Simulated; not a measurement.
**5 guesses for HfOs and where they end**

Computed with an electronic-structure code, DFT PBE, scalar-relativistic, plane waves, PAW. All cells share a 420 eV cutoff and Γ-centred k meshes spaced at most about 0.3 Å⁻¹ (about 0.25 or finer for metals, 2π included). No spin polarisation in the final relaxations.

Each guess was relaxed in cell and atoms at zero pressure, within the symmetry of its start. These are static total energies at zero pressure. Coordination counts all near atoms (those within 1.25 times the shortest distance at each site; a plus sign parts nearer from farther groups).

```
guess    made from  start group  V start (Å³/atom)            end group  V end (Å³/atom)  coordination at the end  gap on mesh (eV)  E over the lowest end (meV/atom)
    1  random cell       P6/mmm               16.5               P6/mmm             18.5           Hf 2+6, Os 2+6                 0                               341
    2    PrSb type        Fm-3m               18.6    Fm-3m (rock salt)             19.7               Hf 6, Os 6                 0                                 0
    3  random cell       P6/mmm               19.8                    ?                ?                        ?                 ?                                 ?
    4    AlAs type        F-43m               19.8  F-43m (zinc blende)             26.3               Hf 4, Os 4                 0                               936
    5  random cell       P6/mmm               19.6               P6/mmm             22.6               Hf 9, Os 2                 0                               566
```

Guess 3 as it starts:

```yaml
crystal:
  lattice:
    - [3.70659, 0.00000, 0.00000]
    - [-1.85329, 3.21000, 0.00000]
    - [0.00000, 0.00000, 6.65044]
  atoms:
    - { symbol: Hf, position: [0.00000, 0.00000, 0.17680] }
    - { symbol: Hf, position: [0.00000, 0.00000, 0.82320] }
    - { symbol: Os, position: [0.33333, 0.66667, 0.50000] }
    - { symbol: Os, position: [0.66667, 0.33333, 0.50000] }
```

Q: Fill in the missing row: what does this guess relax into, and where does it rank?

A: It ends in space group P6/mmm (No. 191), with a = 4.246 Å, c = 6.430 Å, 25.1 Å³/atom and no gap. It lies 78 meV/atom over the lowest end, above guess 2 and below guess 1. Counting all near atoms, this end has Hf 8, Os 3+6 and the lowest (guess 2) has Hf 6, Os 6.

```
CELL_PARAMETERS angstrom
4.24607 0.00000 0.00000
-2.12304 3.67721 0.00000
0.00000 0.00000 6.43025
ATOMIC_POSITIONS crystal
Hf 0.00000 0.00000 0.25952
Hf 0.00000 0.00000 0.74048
Os 0.33333 0.66667 0.50000
Os 0.66667 0.33333 0.50000
```

The zero of energy is the elements' standard structures at the same level; no fitted shifts are applied.

Q: Is the lowest end bound against the elements?

A: No: its formation energy is +0.36 eV/atom. It can't be a ground state, since the elements alone are lower.

Spin–orbit coupling, which can matter for Hf and Os, is left out. Cells relaxed within their symmetry can be saddle points. The part of the Crystallography Open Database at hand lists HfOs in space group No. 221, which no cell shown has. Some types were kept out of the candidates beforehand, so the set may lack a known form.

Cost: 5 of the runs behind this (PBE cell relaxation; inputs of 2 to 4 atoms) needed 36 s to 1.8 min of wall time each (median 89 s), on one thread of Arm Neoverse V2. Launch command: `dft run input.yaml --threads 1 --pin off --max-ram 2560MiB --backend cpu --events-out ev --progress --plain --runs-dir out`. The hosts were shared, and the program was a development build.
